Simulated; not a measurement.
Input

```yaml
crystal:
  lattice:
    - [-3.0188480792, 2.6045066903, 1.3381221868]
    - [2.6045066903, -3.0188480792, 1.3381221868]
    - [2.2851969149, 2.2851969149, -2.0969891995]
  atoms:
    - { symbol: Os, position: [0.9802560538, 0.0197439462, 0.0] }
    - { symbol: Os, position: [0.7697439462, 0.2302560538, 0.5] }
hamiltonian:
  xc: lda
  pseudopotentials:
    kind: paw
    paw:
      Os: "pseudopotentials/Os.paw"
basis:
  ecutwfc: 420
  fft_grid_basis: typed
kpoints:
  mp_grid: { grid: [19, 19, 13], shift: [0, 0, 0] }
magnetization:
  spin_polarized: false
scf:
  occupations: { method: fermi_dirac, width: 0.1 }
  lower_state_search: "off"
output:
  stress: true
```

Output

```
Warning: 4 symmetry operations that the atoms keep within the bar at which the run's group was sought (crystal.symmetry.tolerance 1.0e-5, or twice it) were not taken beside the 4 unitary ones that the detection took (of a slab, those that keep its plane). If the more symmetric cell is meant, write the vectors of crystal.lattice to more decimals, or, with the positions in fractional coordinates, give it by lengths and angles (which lays the cell in the standard orientation, to which the deck's other Cartesian keys then refer), with the lengths that are meant to be equal typed equal, the angles likewise, and each angle that the symmetry fixes typed at its exact value (of a frozen-density pass: in the run whose state it reads). The detection then takes those 4 too, where the atoms keep them as a group. The lattice (crystal.lattice as typed, or as saved on a frozen-density pass laid at its state's geometry) misses each of them by more than the tolerance, the farthest off changing a squared length by the fraction 3.2e-5. The run does not impose them: its cell is that one, or, where this deck is also told that its lattice was moved onto its group, that cell laid onto the operations that were taken. If the cell is strained on purpose, what lies past the tolerance is rightly left out.
Warning: the record states the generating functional pbe (its physics header spells it `PBE`), which answers neither for hamiltonian.xc's functional nor for the lda family's — results may be inconsistent (PPs are generated against a specific XC)
Engine: dft, aarch64-unknown-linux-gnu
Pseudopotentials: kind: paw
Pseudopotential: Os, paw, valence charge 16, recommended cutoff 420 eV (normal) 
Functional definition: SPW92
  exchange = slater_x
  correlation = pw_c
Crystal: 2 atoms, lattice volume = 29.505 Å³
Basis set: ecut = 420 eV, 589 PW (Γ)
Bands: 20, of which v1, the nominal top of the filled ones, is band 16 counted from 1 (15 counted from 0)
Symmetry: 4 space group operations
Space group: C2/c (ITA 15), of the structure as read, at distance tolerance 3.1e-5 Å
k-points: 1240 of 4693
Non-local potential: Os, projectors of the file, l = 0: 3, l = 1: 2, l = 2: 2, l = 3: 1
PAW form: soft (Blöchl's): semilocal exchange-correlation on the pseudo side does not see the compensation charge
PAW frozen core: Os, regenerated for the run's functional, and the local potential with it (the file was generated under x = pbe(κ = 0.804, μ = 0.2195149727645171), c = pbe(β = 0.06672455060314922))
PAW one-centre angular grid: Os, 590 points (default); XC on 64 Gauss nodes
Initial density: superposition of atomic densities (neutral atoms: chi_scale 0, normalization atom), corrected by the library's trained network
Initial wavefunctions: pseudopotential atomic-orbital guess
Functional: x = slater, c = lda
SCF iter   1: F=—  HF=-22236.188829 eV  |F-HF|=—  |Δ(HF+E_count)|=         —  Δρ=1.14e-2  dr2=1.27e-2  ethr=1.77e-3  ⟨swp⟩=4.5  Hψ=98371  notcnv=0
SCF iter   2: F=—  HF=-22236.188071 eV  |F-HF|=—  |Δ(HF+E_count)|=   7.58e-4  Δρ=6.49e-3  dr2=4.44e-3  ethr=3.97e-5  ⟨swp⟩=1.8  Hψ=37034  notcnv=0
SCF iter   3: F=—  HF=-22236.187672 eV  |F-HF|=—  |Δ(HF+E_count)|=   3.99e-4  Δρ=7.01e-4  dr2=3.50e-4  ethr=1.39e-5  ⟨swp⟩=2.0  Hψ=33428  notcnv=0
SCF iter   4: F=—  HF=-22236.187575 eV  |F-HF|=—  |Δ(HF+E_count)|=   9.77e-5  Δρ=2.63e-4  dr2=2.82e-5  ethr=1.09e-6  ⟨swp⟩=2.0  Hψ=34940  notcnv=0
SCF iter   5: F=—  HF=-22236.187563 eV  |F-HF|=—  |Δ(HF+E_count)|=   1.12e-5  Δρ=8.85e-5  dr2=7.69e-7  ethr=8.80e-8  ⟨swp⟩=2.0  Hψ=34982  notcnv=0
SCF iter   6: F=-22236.187563 eV  HF=-22236.187563 eV  |F-HF|=1.24e-8  |Δ(HF+E_count)|=   6.03e-8  Δρ=1.83e-5  dr2=4.91e-8  ethr=3.13e-10  ⟨swp⟩=4.8  Hψ=91255  notcnv=0
SCF 1 converged in 6 iterations: F = -22236.187563 eV  dr2 = 4.91e-8
SCF converged after 6 iterations
Free energy (F): -22236.187563 eV
Harris-Foulkes:  -22236.187563 eV  (|F-HF|=1.24e-8)
Internal energy: -22236.148915 eV  (E = F + TS)
E sigma→0 (E₀):  -22236.168239 eV
Entropy (-TS):   -0.038649 eV (-19.324 meV/atom)
Fermi energy:    23.990398 eV
--- Per-component energies (eV) ---
  E_band       = -190.523220
  E_kinetic    = 1126.473943
  E_local      = -1839.383485  (includes V_loc(G=0)·N_el)
  E_nonlocal   = 11.203253
  E_hartree    = 755.649376
  E_xc         = -530.517058
  E_vxc        = -568.245215  (∫ρ·V_xc dr)
  E_paw        = -17495.619676  (= ΣΔE_a)
  E_vpaw       = -431.870397  (= ΣTr[D̂ρ^β])
  E_aug_tail   = -0.000166  (compensation charges beyond the density's cutoff)
  E_ewald      = -4264.680569
  E_core_change = 0.725468  (= ΣΔE_core)
  E_smearing   = -0.038649  (= −TS)
  E_closure    = 0.000000  (closes the sum)
  Σ components = -22236.187563   (vs F -22236.187563, Δ=0.00e0)
--- Stress (GPa, compression-positive) ---
        0.056307      -0.137534       0.031112
       -0.137534       0.056307       0.031112
        0.031112       0.031112      -0.121555
  P = ⅓ Tr σ = -0.0030 GPa (-0.030 kbar)
```

Cost: the run behind this (2 atoms in its input) took 17 s on 2 threads (processor not recorded). The program was a development build.
